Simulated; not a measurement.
Elements on the sites of an ideal diamond lattice, at a guessed lattice constant:

```
CELL_PARAMETERS angstrom
3.11030 3.11030 6.22060
-3.11030 -3.11030 6.22060
9.33090 -6.22060 3.11030
ATOMIC_POSITIONS crystal
Ge 0.20000 0.00000 0.60000
Ge 0.10000 0.50000 0.80000
Ge 0.60000 0.00000 0.80000
Ge 0.70000 0.50000 0.60000
Ge 0.57500 0.87500 0.60000
Ge 0.47500 0.37500 0.80000
Ge 0.97500 0.87500 0.80000
Ge 0.17500 0.87500 0.40000
Ge 0.07500 0.37500 0.60000
Ge 0.87500 0.37500 0.00000
Sn 0.00000 0.00000 0.00000
Sn 0.40000 0.00000 0.20000
Sn 0.30000 0.50000 0.40000
Sn 0.80000 0.00000 0.40000
Sn 0.50000 0.50000 0.00000
Sn 0.90000 0.50000 0.20000
Sn 0.37500 0.87500 0.00000
Sn 0.77500 0.87500 0.20000
Sn 0.67500 0.37500 0.40000
Sn 0.27500 0.37500 0.20000
```

Cell and atoms were relaxed without symmetry on coarser meshes and computed once more. All numbers below come from DFT PBEsol, scalar-relativistic, plane waves, PAW.

Settings: cutoff 420 eV, Γ-centred mesh 5×5×3 on the computed 20-atom cell, Gaussian smearing of 0.10 eV; no spin polarisation.

The relaxation ran on 2×2×2 (shifted) and then 3×3×2 k points with a smearing of 0.1 eV, from sites shaken by 0.02 Å.

Problem. What does the relaxation give?

Solution. A volume of 28.52 Å³/atom and no gap on the mesh. It lies 0.07 eV/atom above the elements' standard states (static lattices, no corrections for gases). The atoms leave their sites by 0.22 Å (root mean square) and 0.29 Å at most, and the cell stretches by up to 0.9 % at fixed volume.

```xyz
20
Lattice="3.0383 3.0471 6.0817 -3.0485 -3.0373 6.0818 9.2276 -6.1818 3.0280" Properties=species:S:1:pos:R:3 pbc="T T T"
Ge    6.2213   -3.1745    3.0568
Ge    6.0834   -6.0829    6.0964
Ge    9.0722   -3.0062    6.1435
Ge    6.2509   -3.2224    9.1876
Ge    4.7427   -4.7477   10.5317
Ge    7.5404   -4.5063    7.4888
Ge    7.5222   -4.4865   13.5595
Ge    1.7514   -4.7931    7.6808
Ge    4.7633   -4.7649    4.4419
Ge   10.5365   -4.4578   10.7153
Sn   12.0040   -3.0108    9.0826
Sn    0.1249   -3.1763    8.9993
Sn    3.2043   -3.3290    6.0505
Sn    3.3073   -3.1848   12.1325
Sn    9.1013   -5.9441    9.0858
Sn    2.9323    0.1011    9.0023
Sn    7.5794   -7.5907   10.7373
Sn    1.5163   -1.5258   10.7433
Sn    4.7057   -1.6648    7.7043
Sn    1.5386   -1.5440    4.6616
```

Cost: 2 runs of about 9.8 core-minutes in all (earlier runs that led there not counted), on Intel Xeon Platinum 8488C (Sapphire Rapids) (shared hosts).